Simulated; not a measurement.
**ScCu: Boltzmann equation against the high-temperature formula, calculated with an electronic-structure code**

Space group Pm-3m (No. 221), 2 atoms in the cell of the first input below: a = 3.260 Å, b = 3.260 Å, c = 3.260 Å, α = 90.00°, β = 90.00°, γ = 90.00°.

The cell was built from a prototype of a structure type listed for this compound, relaxed without spin–orbit coupling to zero pressure (pressure 0.0 GPa with this functional, without spin–orbit coupling). Functional: PBE.

Input:

```yaml
crystal:
  lattice:
    - [3.2598319391, 0.0, 0.0]
    - [0.0, 3.2598319391, 0.0]
    - [0.0, 0.0, 3.2598319391]
  atoms:
    - { symbol: Sc, position: [0.0, 0.0, 0.0] }
    - { symbol: Cu, position: [0.5, 0.5, 0.5] }
basis:
  ecutwfc: 420
  ecutrho_ratio: 4
kpoints:
  mp_grid: { grid: [10, 10, 10] }
hamiltonian:
  xc: pbe
scf:
  occupations: { method: methfessel_paxton, width: 0.2 }
output: {}
phonons:
  supercell: [2, 2, 2]
  qpath:
    path:
      - [[0.0, 0.0, 0.0], [0.0, 0.5, 0.0], [0.5, 0.5, 0.0], [0.0, 0.0, 0.0], [0.5, 0.5, 0.5], [0.0, 0.5, 0.0]]
      - [[0.5, 0.5, 0.5], [0.5, 0.5, 0.0]]
    npoints: 6
  electrical_resistivity: { mesh: [20, 20, 20], temperatures: [50, 100, 200, 300, 500] }
  superconductivity: { mesh: [20, 20, 20], eliashberg_equations: false }
```

```bash
dft run input.yaml --threads 8 --pin off --max-ram 15360MiB --backend cpu --events-out ev --progress --plain --runs-dir out
```

Time: 44 s on 8 threads of Arm Neoverse V2, on a shared host, peak memory 2.4 GiB.

λ_tr,xx from the finest mesh down: 0.451, 0.494, 0.215. The next coarser mesh moves the resistivity at 300 K by 6 % along the axis that moves most.

The run gives λ_tr,xx = 0.451 and a Drude plasma energy ħω_p,xx = 5.01 eV.

Task: Estimate the resistivity along x at 300 K from the high-temperature formula.

Result: ħ/τ = 2π λ_tr k_B T = 0.0733 eV and ρ = 1/(ε0 ω_p² τ) = 21.71 μΩ cm. The Boltzmann solution gives 20.67 μΩ cm, so the estimate is 5 % high, which is less than the mesh moves the solution along x.

| T (K) | ρ_xx (μΩ cm) | ρ_zz (μΩ cm) | formula, xx | R_H, field along x, y or z (10⁻¹¹ m³/C) |
| --- | --- | --- | --- | --- |
| 50 | 1.68 | 1.68 | 3.62 | 4.87 |
| 100 | 5.56 | 5.56 | 7.24 | 4.78 |
| 200 | 13.30 | 13.30 | 14.47 | 4.37 |
| 300 | 20.67 | 20.67 | 21.71 | 4.35 |
| 500 | 35.13 | 35.13 | 36.19 | 4.37 |

At 300 K the next coarser mesh moves R_H by up to 13 %.

At 50 K the solution is 0.46 times the linear formula, and at 500 K 0.97 times. The formula is meant for temperatures above the phonon energies and for bands that vary little within k_B T.

Caveats: not converged in the fine mesh; small supercell, couplings not converged in it.

The linear formula overestimates the resistivity at every temperature, most strongly at 50 K, where the full solution is only 0.46 times as large. The main reason is the freezing out of phonons: once k_B T falls below the typical phonon energies, few large-momentum modes are occupied, and the remaining small-angle scattering degrades the current inefficiently. On warming, the mode populations become classical and the resistivity approaches linearity. The absolute gap, however, hardly changes between 300 and 500 K, whereas a purely quantum phonon correction should keep shrinking. This suggests a further contribution, probably from scattering rates that vary over the Fermi surface or from band structure within the thermal window.

The positive Hall coefficient indicates that hole-like curvature dominates the weighted Fermi-surface average, but in a multiband d metal it doesn't give a carrier density. Its weak temperature dependence is too small to interpret. Since both resistivities rest on the same electron–phonon couplings, their agreement at high temperature tests the formula, not the predicted resistivity of real ScCu.
